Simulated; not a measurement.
**CaS (zincblende): a single-point run**

The task is a single-point run on CaS (zincblende). The structure is shown as the input types it.

Program: an electronic-structure code. Level of theory: DFT PBEsol, scalar-relativistic, plane waves, PAW. These are calculated values, not measurements.

1 further run of the same task is left out (it didn't finish).

### 1 Starting point

Symmetry: F-43m, No. 216, cubic system. The conventional cell has a = 6.229 Å, b = 6.229 Å, c = 6.229 Å, α = 90.00°, β = 90.00°, γ = 90.00°. Ca (site symmetry -43m) is surrounded by 4 S at 2.70 Å. S (site symmetry -43m) is surrounded by 4 Ca at 2.70 Å.

As a file:

```
Ca S
1.0
     0.00000    3.11438    3.11438
     3.11438    0.00000    3.11438
     3.11438    3.11438    0.00000
Ca S
1 1
Direct
  0.00000 0.00000 0.00000
  0.25000 0.25000 0.25000
```

### 2 Running it

Input file input.yaml:

```yaml
crystal:
  lattice:
    - [0.0, 3.1143841386, 3.1143841386]
    - [3.1143841386, 0.0, 3.1143841386]
    - [3.1143841386, 3.1143841386, 0.0]
  atoms:
    - { symbol: Ca, position: [0.0, 0.0, 0.0] }
    - { symbol: S, position: [0.25, 0.25, 0.25] }
basis:
  ecutwfc: 420
  ecutrho_ratio: 4
kpoints:
  mp_grid: { grid: [8, 8, 8] }
hamiltonian:
  xc: pbesol
scf:
  occupations: { method: gaussian, width: 0.05 }
  convergence: { dr2_threshold: 1.0e-16 }
  max_iter: 60
output:
  forces: true
  stress: true
```

Launch:

```console
dft run input.yaml --threads 4 --pin off --max-ram 4096MiB --backend cpu --events-out ev --progress --plain --runs-dir out
```

What happens when this is run?

This run ends as converged. Convergence says nothing about whether the input makes sense.

The suspect setting: scf.convergence.dr2_threshold is 1.0e-16. The risk: threshold needlessly tight. Once met, so tight a threshold does no harm; it costs cycles.

Run again and compare: delete scf.convergence.dr2_threshold (the default then holds).

Time and hardware: of two timed runs behind this (inputs of 2 atoms), the shorter needed 1.1 s of wall time and the longer 1.3 s, on 4 threads (processor not recorded). Of these: PBEsol single point, 1.1 s. The program was a development build.
